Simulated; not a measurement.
# Pressure against volume in Al3Cu2

The structure comes from a generated guess, relaxed at this level; another structure or a mixture of phases may lie lower.

Method: DFT PBE, scalar-relativistic, plane waves, PAW. Plane waves to 420 eV, a 12×12×8 mesh through Γ for the 5-atom cell and 0.10 eV Gaussian smearing; no spin polarisation.

```
Al Cu
1.0
     4.14299    0.00000    0.00000
    -2.07150    3.58794    0.00000
     0.00000    0.00000    5.03997
Al Cu
3 2
Direct
  0.00000 0.00000 0.00000
  0.33333 0.66667 0.64872
  0.66667 0.33333 0.35128
  0.33333 0.66667 0.15967
  0.66667 0.33333 0.84033
```

The cell was set to several volumes, with shape and atoms relaxed at each where symmetry leaves them free. Pressure is positive in compression, and energies count from the lowest row. No row has a gap on its mesh.

| row | V (Å³/atom) | P (GPa) | ΔE (meV/atom) |
| --- | --- | --- | --- |
| 1 | 13.186 | 17.64 | 87.3 |
| 2 | 13.635 | 12.03 | 46.0 |
| 3 | 14.085 | ? | ? |
| 4 | 14.534 | 3.32 | 4.4 |
| 5 | 14.984 | 0.00 | 0.0 |
| 6 | 15.433 | -2.77 | 4.1 |
| 7 | 15.883 | -5.09 | 15.2 |
| 8 | 16.482 | -7.61 | 39.2 |

Question: Find B = −V·ΔP/ΔV from rows 4 and 6 and from rows 1 and 2, and from the two its slope B′ and its value B0 at zero pressure.

Answer: Rows 4 and 6 give −(14.534 + 15.433)/2 × (-2.77 − (3.32))/(15.433 − 14.534) = 101.5 GPa at a mean pressure of 0.27 GPa. Rows 1 and 2 give −(13.186 + 13.635)/2 × (12.03 − (17.64))/(13.635 − 13.186) = 167.6 GPa at a mean pressure of 14.84 GPa. So B′ = (167.6 − 101.5)/(14.84 − (0.27)) = 4.54 and B0 = 101.5 − 4.54 × (0.27) = 100.3 GPa. A third-order Birch–Murnaghan fit to all the energies gives B0 = 100.9 GPa and B′ = 5.0.

Question: Estimate the pressure and energy of row 3.

Answer: From row 5, V0 = 14.984 × (1 + (0.00)/100.3) = 14.984 Å³/atom. Murnaghan's form P = (B0/B′)·[(V0/V)^B′ − 1] gives (100.3/4.54) × [(14.984/14.085)^4.54 − 1] = 7.17 GPa; the computed pressure is 7.30 GPa, so the estimate is off by -0.13 GPa. The work of compression from row 4, with the mean of the two pressures, gives ΔE = 4.4 + (7.17 + 3.32)/2 × (14.534 − 14.085)/160.2 × 1000 = 19.1 meV/atom (1 eV/Å³ = 160.2 GPa); the computed value is 19.1 meV/atom.

All volumes keep the k mesh of the relaxed cell. A structure relaxed within its symmetry needn't be a true minimum.

Wall-clock times with 5 atoms in the input, where recorded: PBE fixed-volume relaxation (7 runs), 41 to 61 s each; PBE cell relaxation, 71 s. They ran on one thread of Arm Neoverse V2. Launch command: `dft run input.yaml --threads 1 --pin off --max-ram 2560MiB --backend cpu --events-out ev --progress --plain --runs-dir out`. The times give a sense of scale, and aren't a controlled comparison. The hosts were shared, so the times are rough. The program was a development build.
